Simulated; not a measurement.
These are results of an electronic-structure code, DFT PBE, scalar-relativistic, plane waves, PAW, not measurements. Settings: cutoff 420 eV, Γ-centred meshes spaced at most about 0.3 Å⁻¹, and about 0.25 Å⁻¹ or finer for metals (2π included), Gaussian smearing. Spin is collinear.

Temperature and zero-point effects are left out.

Two forms of Na3AlRe were relaxed alike.

A. (parallel moments up to 2.8 μB)

```cif
data_structure
_symmetry_space_group_name_H-M 'Pm-3m'
_symmetry_Int_Tables_number 221
_cell_length_a 5.7307
_cell_length_b 5.7307
_cell_length_c 5.7307
_cell_angle_alpha 90.000
_cell_angle_beta 90.000
_cell_angle_gamma 90.000
_cell_volume 188.20
loop_
_atom_site_label
_atom_site_type_symbol
_atom_site_symmetry_multiplicity
_atom_site_Wyckoff_symbol
_atom_site_fract_x
_atom_site_fract_y
_atom_site_fract_z
_atom_site_occupancy
Na1 Na 3 c 0.50000 0.00000 0.50000 1
Al1 Al 1 a 0.00000 0.00000 0.00000 1
Re1 Re 1 b 0.50000 0.50000 0.50000 1
```

B. (parallel moments up to 4.4 μB, with smaller opposite ones on Al)

```cif
data_structure
_symmetry_space_group_name_H-M 'Pm-3m'
_symmetry_Int_Tables_number 221
_cell_length_a 5.6050
_cell_length_b 5.6050
_cell_length_c 5.6050
_cell_angle_alpha 90.000
_cell_angle_beta 90.000
_cell_angle_gamma 90.000
_cell_volume 176.09
loop_
_atom_site_label
_atom_site_type_symbol
_atom_site_symmetry_multiplicity
_atom_site_Wyckoff_symbol
_atom_site_fract_x
_atom_site_fract_y
_atom_site_fract_z
_atom_site_occupancy
Na1 Na 3 c 0.50000 0.50000 0.00000 1
Al1 Al 1 b 0.50000 0.50000 0.50000 1
Re1 Re 1 a 0.00000 0.00000 0.00000 1
```

Question: Which arrangement of the elements on these sites is preferred, and by what margin?

Answer: B is lower, by 15 meV/atom. The two share one framework of sites and differ in which element sits where. A has the antiperovskite type, space group Pm-3m (No. 221), 37.6 Å³/atom and no gap on its mesh; B has the antiperovskite type, space group Pm-3m (No. 221), 35.2 Å³/atom and no gap. Counting all near atoms (those within 1.25 times the shortest distance at each site; a plus sign parts nearer from farther groups), A has Na 2, Al 12+8, Re 6 and B has Na 2, Al 6, Re 12+8. The denser one is the lower, and pressure would at first widen the difference. Even the lower one lies +1.66 eV/atom against the reference forms of the elements (uncorrected), so neither is stable at this level. In A, Na has 2 Re at 2.87 Å, 4 Al at 4.05 Å and 8 Na at 4.05 Å; Al has 12 Na at 4.05 Å (long contacts); Re has 6 Na at 2.87 Å. In B, around Na lie 2 Al at 2.80 Å, 4 Re at 3.96 Å and 8 Na at 3.96 Å; Al has 6 Na at 2.80 Å; Re is surrounded by 12 Na at 3.96 Å. Both come from invented guesses.

For metals, differences of a few meV/atom aren't resolved. Spin–orbit coupling, which can matter for Re, is left out. The magnetic state reached may not be the lowest. Cells relaxed within their symmetry can be saddle points.
